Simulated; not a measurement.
Calculated field gradients at the nuclei for Fe2Cu2Ge4O13

The cell is a computed structure from the Materials Project (it need not be an observed phase), its atoms then relaxed with PBE in this cell.

```
Fe Cu Ge O
1.0
     4.96754    0.00000    0.00000
     0.00000    8.70946    0.00000
    -1.30064    0.00000   12.12889
Fe Cu Ge O
4 4 8 26
Cartesian
  3.9375 0.5361 7.5528
  -0.2706 4.8908 4.5761
  -0.2706 8.1734 4.5761
  3.9375 3.8187 7.5528
  3.6327 8.6892 10.6129
  0.0342 4.3344 1.5160
  0.0342 0.0203 1.5160
  3.6327 4.3750 10.6129
  2.3525 6.5321 6.1613
  1.3144 2.1774 5.9676
  0.6714 6.5321 12.0601
  2.9955 2.1774 0.0688
  0.6628 6.5321 9.0331
  3.0041 2.1774 3.0958
  2.0729 6.5321 2.9185
  1.5940 2.1774 9.2104
  3.9625 3.6555 0.0332
  -0.2956 8.0102 12.0957
  -0.2956 5.0540 12.0957
  3.9625 0.6992 0.0332
  0.8067 6.5321 5.2629
  2.8602 2.1774 6.8660
  3.9975 3.6659 3.1409
  -0.3306 8.0206 8.9880
  -0.3306 5.0436 8.9880
  3.9975 0.6889 3.1409
  0.3893 3.7091 6.0115
  3.2776 8.0638 6.1174
  3.2776 5.0004 6.1174
  0.3893 0.6457 6.0115
  1.6183 6.5321 10.5635
  2.0486 2.1774 1.5654
  0.2522 2.1774 8.0484
  3.4147 6.5321 4.0805
  1.7091 2.1774 4.2361
  1.9578 6.5321 7.8928
  0.6662 2.1774 10.7535
  3.0007 6.5321 1.3754
  2.6434 0.7368 9.1292
  1.0235 5.0915 2.9997
  1.0235 7.9727 2.9997
  2.6434 3.6180 9.1292
```

Atom numbers follow the list; atoms alike are taken as one site, whose name carries the number of the first.

Level of theory: DFT, PBE+U (U = 4.0 eV on Fe d, U = 5.0 eV on Cu d), plane waves and PAW, scalar-relativistic, collinear spin, 420 eV cutoff, Γ-centred 7×4×3 k-points, Fermi–Dirac smearing 0.05 eV. Start moments as typed (μB): 5 5 -5 -5 -1 -1 1 1 0 0 0 0 0 0 0 0 0 0 0 0 0 0 0 0 0 0 0 0 0 0 0 0 0 0 0 0 0 0 0 0 0 0 by atom. The program fits them to the shells of the files, so those used differ somewhat.

C_Q = eQV_zz/h, which is 24.18 MHz for Q = 1 b and V_zz = 10²¹ V/m²; η = (V_xx − V_yy)/V_zz. ν_Q = 3|C_Q|/[2I(2I − 1)].

⁶⁵Cu: I = 3/2, Q = -204.0 mb; Ge-73: I = 9/2, Q = -196.0 mb; 17O: I = 5/2, Q = -25.58 mb. Quadrupole moments are those of Pyykkö's year-2017 table.

(1) What field gradients does the calculation give at each kind of site?

Results:

(1) 

| site | atoms (order as listed) | first shell | C_Q (MHz) | η | ν_Q (MHz) |
| --- | --- | --- | --- | --- | --- |
| Cu | 5, 6, 7, 8 | 4 O at 1.93–2.02 Å; also 2 O at 2.95–2.98 Å | 62.7 | 0.28 | 31.4 |
| Ge9 | 9, 10 | 4 O at 1.78–1.79 Å; also 1 O at 2.34 Å | -23.4 | 0.07 | 0.973 |
| Ge11 | 11, 12 | 4 O at 1.77 Å | -15.5 | 0.69 | 0.648 |
| Ge13 | 13, 14 | 4 O at 1.73–1.80 Å | -17.9 | 0.27 | 0.746 |
| Ge15 | 15, 16 | 4 O at 1.78–1.80 Å; also 1 O at 2.66 Å | -22.5 | 0.60 | 0.936 |
| O17 | 17, 18, 19, 20 | 1 Ge at 1.77 Å, 2 Cu at 1.93–1.96 Å | 6.37 | 0.54 | 0.955 |
| O21 | 21, 22 | 1 Ge at 1.79 Å, 2 Fe at 2.08 Å; also 1 Ge at 2.66 Å | -5.75 | 0.86 | 0.863 |
| O23 | 23, 24, 25, 26 | 1 Ge at 1.79 Å, 1 Fe at 2.01 Å, 1 Cu at 2.02 Å | 6.41 | 0.75 | 0.962 |
| O27 | 27, 28, 29, 30 | 1 Ge at 1.79 Å, 2 Fe at 1.97–2.10 Å | -5.08 | 0.74 | 0.762 |
| O31 | 31, 32 | 2 Ge at 1.77–1.80 Å, angle 116°; also 2 Cu at 2.95 Å | 6.73 | 0.81 | 1.01 |
| O33 | 33, 34 | 1 Ge at 1.78 Å, 2 Fe at 2.14 Å; also 1 Ge at 2.34 Å | -5.21 | 0.45 | 0.782 |
| O35 | 35, 36 | 2 Ge at 1.73–1.78 Å, angle 144° | -8.10 | 0.40 | 1.22 |
| O37 | 37, 38 | 2 Ge at 1.77–1.80 Å, angle 114°; also 2 Cu at 2.98 Å | 6.55 | 0.81 | 0.983 |
| O39 | 39, 40, 41, 42 | 1 Ge at 1.78 Å, 1 Cu at 1.94 Å, 1 Fe at 2.05 Å | 5.48 | 0.89 | 0.823 |

At O27 and O33 V_zz points along its shortest bond, to Ge (within 6°) in each case. At O17 V_zz stands upright on the plane through its three neighbours (within 6°). At O35 V_zz runs parallel to the line that joins its two neighbours (within 5°).

Fe has no stable isotope with a ground-state quadrupole moment in the table, so these sites are left out.

The largest force is 0.4 eV/Å, so the atoms aren't at the calculated equilibrium and relaxing them would move these values. The magnetic order is the one that the run reached from its start moments, not necessarily the measured one.

The run took 6.3 min of wall time (24 min of CPU time) and 7.8 GiB at its peak, on 4 threads of Intel Xeon 6975P-C (Granite Rapids) (x86_64; 32 cores open to the job, memory cap 10.0 GiB, no GPU), a shared host with a load of 0.5 a core.
